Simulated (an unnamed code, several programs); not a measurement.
BaCd2As2 in the CaAl2Si2-type structure, relaxed with PBE in the unnamed code (plane waves, PAW): it is trigonal, P-3m1 (No. 164); conventional cell a = 4.585 Å, c = 7.748 Å, 28.21 Å³ an atom. Ba has 6 As at 3.34 Å; Cd has 4 As at 2.78–2.85 Å; As has 4 Cd at 2.78–2.85 Å and 3 Ba at 3.34 Å. The cell was then scaled with its shape and fractional coordinates held, which makes it stiffer than a relaxed compression. Computed, not measured; no magnetism was allowed, and whether the structure is a known phase isn't checked.

```csv
V (Å³/atom),E (meV/atom)
26.513,16.63
28.205,0.00
29.052,3.52
29.898,13.32
```

Q: Pass a cubic E = c₀ + c₁u + c₂u² + c₃u³, with u = V − 28.417 Å³, through these points.

A: c₀ = 0.22, c₁ = +2.137, c₂ = 5.018, c₃ = -0.3310 (meV and Å³).

Q: Where is the minimum, and what bulk modulus follows?

A: dE/du = 0 at u = -0.209, so V₀ = 28.21 Å³. B = V₀ d²E/dV² = 28.21 × (2c₂ + 6c₃u) = 28.21 × 10.450 = 295 meV/Å³, and 1 meV/Å³ is 0.16022 GPa: 47 GPa. A third-order Birch-Murnaghan fit to all five points gives 28.20 Å³ and 47 GPa.

Q: Predict the energy and the pressure at the withheld volume, 27.359 Å³.

A: With u = -1.058: E ≈ 3.97 meV and P = −dE/dV ≈ +1.54 GPa. The run gives 3.91 meV and, from its stress, +1.53 GPa.

Timing: 5 of the runs behind this (PBE single point; inputs of 5 atoms) took 4.1 to 4.5 s of wall time each (median 4.2 s), on 2 threads of Arm Neoverse V2. Launch command: `dft run input.yaml --threads 2 --pin off --max-ram 3686MiB --backend cpu --events-out ev --progress --plain --runs-dir out`. The hosts were shared, and the unnamed code was a development build.
